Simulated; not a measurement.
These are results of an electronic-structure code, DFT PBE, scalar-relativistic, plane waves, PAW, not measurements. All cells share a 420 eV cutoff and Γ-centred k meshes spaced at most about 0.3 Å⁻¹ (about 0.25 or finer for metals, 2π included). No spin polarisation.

Each guess is relaxed in cell and atoms at zero pressure, on a coarse mesh first where it starts far from rest and then on a converged one. The steps can't lower the symmetry of the start, but it can rise. Energies are static (0 K, no zero-point motion).

Two unrelaxed guesses for Pt₂C:

Guess 1.

```
CELL_PARAMETERS angstrom
3.56442 0.00000 0.00000
-1.78221 3.08688 0.00000
0.00000 0.00000 4.70528
ATOMIC_POSITIONS crystal
Pt 0.00000 0.00000 0.17711
Pt 0.00000 0.00000 0.82289
C 0.00000 0.00000 0.50000
```

Guess 2.

```
CELL_PARAMETERS angstrom
-4.20220 4.20220 4.20220
4.20220 -4.20220 4.20220
4.20220 4.20220 -4.20220
ATOMIC_POSITIONS crystal
Pt 0.50000 0.75000 0.25000
Pt 0.50000 0.25000 0.75000
Pt 0.25000 0.75000 0.50000
Pt 0.75000 0.25000 0.50000
Pt 0.25000 0.50000 0.75000
Pt 0.75000 0.50000 0.25000
C 0.50000 0.00000 0.50000
C 0.50000 0.50000 0.00000
C 0.00000 0.50000 0.50000
```

Question: Do they relax into the same structure? If not, which is lower?

Answer: No. Guess 1 ends lower, by 152 meV/atom. Guess 1: P6/mmm at 17.3 Å³/atom → P6/mmm at 15.1 Å³/atom; Guess 2: Im-3m at 33.0 Å³/atom → Im-3m at 27.1 Å³/atom. Counting C atoms around Pt (those within 1.25 times the shortest such distance or 1.15 times the sum of covalent radii), the end of guess 1 has Pt 1 and the end of guess 2 has Pt 2. End of guess 1. Conventional cell: a = 2.854 Å, c = 6.427 Å. Pt is surrounded by 1 C at 1.83 Å and 7 Pt at 2.77–2.85 Å; C is surrounded by 2 Pt at 1.83 Å. End of guess 2. Conventional cell: a = 7.875 Å. Pt has 2 C at 1.97 Å and 4 Pt at 2.78 Å; C is surrounded by 4 Pt at 1.97 Å.

Ends held by symmetry can be saddle points. Neither end is the lowest form computed: that has space group P-4m2 (No. 115) and lies 0.38 eV/atom below the better end. Even the lowest of the cells shown lies +0.87 eV/atom against the elements. These runs have no spin–orbit coupling, which can matter for Pt. Some candidate types were left out of the draw beforehand, so a known form may be missing.
